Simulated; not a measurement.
**Mn, beta-Sn type: geometry optimisation**

Theory: DFT, PBE, plane waves (420 eV) with PAW, scalar-relativistic.

k-point mesh 14×14×10, Fermi-Dirac smearing 0.1 eV, no spin polarisation. Cell and atoms relax.

Starting structure:

```yaml
crystal:
  lattice:
    - [-2.2438589898, 2.2438589898, 1.2251470084]
    - [2.2438589898, -2.2438589898, 1.2251470084]
    - [2.2438589898, 2.2438589898, -1.2251470084]
  atoms:
    - { symbol: Mn, position: [0.0, 0.0, 0.0] }
    - { symbol: Mn, position: [0.75, 0.25, 0.5] }
hamiltonian:
  xc: pbe
  pseudopotentials:
    kind: paw
    paw:
      Mn: "pseudopotentials/Mn.paw"
basis:
  ecutwfc: 420
  fft_grid_basis: typed
kpoints:
  mp_grid: { grid: [14, 14, 10], shift: [0, 0, 0] }
magnetization:
  spin_polarized: false
scf:
  occupations: { method: fermi_dirac, width: 0.1 }
relax:
  max_steps: 60
  f_tol: 0.01
  cell: {}
```

Question: The pressure at the start is -13.0 GPa. By how much does the volume change?

Answer: From 12.34 to 10.72 Å³ per atom, -13.1 %. The final cell has a = 2.484 Å, c = 4.013 Å (c/a = 1.616).

The cell has left the beta-Sn structure type; it ends in P6_3/mmc.

Question: How much energy does the relaxation gain?

Answer: 657.7 meV per atom.

The k-point mesh keeps fewer symmetry operations than the starting structure has, so the cell can leave it.

Spin polarisation is off here; a magnetic state may lie lower.

The PBE relaxation behind this (2 atoms in its input) took 12 min of wall time on one thread of Intel Xeon Platinum 8259CL (Skylake/Cascade Lake). Launch command: `dft run input.yaml --threads 1 --pin off --max-ram 3584MiB --backend cpu --events-out ev --progress --plain --runs-dir out`. The host was shared, so the time is rough. The program was a development build.
